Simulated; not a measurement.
Level of theory: DFT PBE, scalar-relativistic, plane waves, PAW. All cells share a 420 eV cutoff and Γ-centred k meshes spaced about 0.3 Å⁻¹ or finer (0.25 for metals, 2π included). No spin polarisation.

All energies are static (0 K, no zero-point motion).

Two relaxed structures of NbAl4F3:

1.

```
Al Nb F
1.0
     2.85901    0.00000    0.00000
     0.00000    3.71563    6.63763
     0.00000   -3.71563    6.63763
Al Nb F
4 1 3
Direct
  0.50000 0.40303 0.40303
  0.00000 0.31581 0.96681
  0.00000 0.96681 0.31581
  0.50000 0.75993 0.75993
  0.00000 0.58131 0.58131
  0.00000 0.85024 0.85024
  0.50000 0.13348 0.48940
  0.50000 0.48940 0.13348
```

2.

```
Al Nb F
1.0
     2.84093   -4.08593    0.00000
     2.84093    4.08593    0.00000
    -0.91884    0.00000    5.80203
Al Nb F
4 1 3
Direct
  0.85061 0.35118 0.32431
  0.35118 0.85061 0.32431
  0.32044 0.32044 0.10428
  0.90099 0.90099 0.63587
  0.82643 0.82643 0.17505
  0.21592 0.21592 0.78975
  0.65841 0.95477 0.82855
  0.95477 0.65841 0.82855
```

Problem. Which form is favoured at zero pressure, and by what margin per atom?

Solution. Cell 2 is lower, by 151 meV/atom. Cell 1 has space group Amm2 (No. 38), 17.6 Å³/atom and no gap on its mesh; cell 2 has space group Cm (No. 8), 16.8 Å³/atom and no gap. Counting F atoms around Al and Nb (those within 1.25 times the shortest such distance or 1.15 times the sum of covalent radii, 1.27 where that leaves under three; a plus sign parts nearer from farther groups; the shortest distance is added where it exceeds 1.18 times the sum of covalent radii; a slash parts the counts of unlike sites), cell 1 has Nb 1+8 from 3.6 Å, Al 2/2 from 2.7 Å and cell 2 has Nb 2, Al 1/3/4+2 from 3.1 Å. The denser one is the lower, and pressure would at first widen the difference. Both come from trial cells of a structure search.

With atoms moved at random, cell 2 came back. Cell 1 had no clear such test and can be a saddle point.

Of two of the runs behind this (PBE cell relaxation; inputs of 8 atoms), the shorter took 6.1 min of wall time and the longer 7.5 min, on one thread of Arm Neoverse V1. Launch command: `dft run input.yaml --threads 1 --pin off --max-ram 2560MiB --backend cpu --events-out ev --progress --plain --runs-dir out`. The hosts were shared with other jobs. The program was a development build.
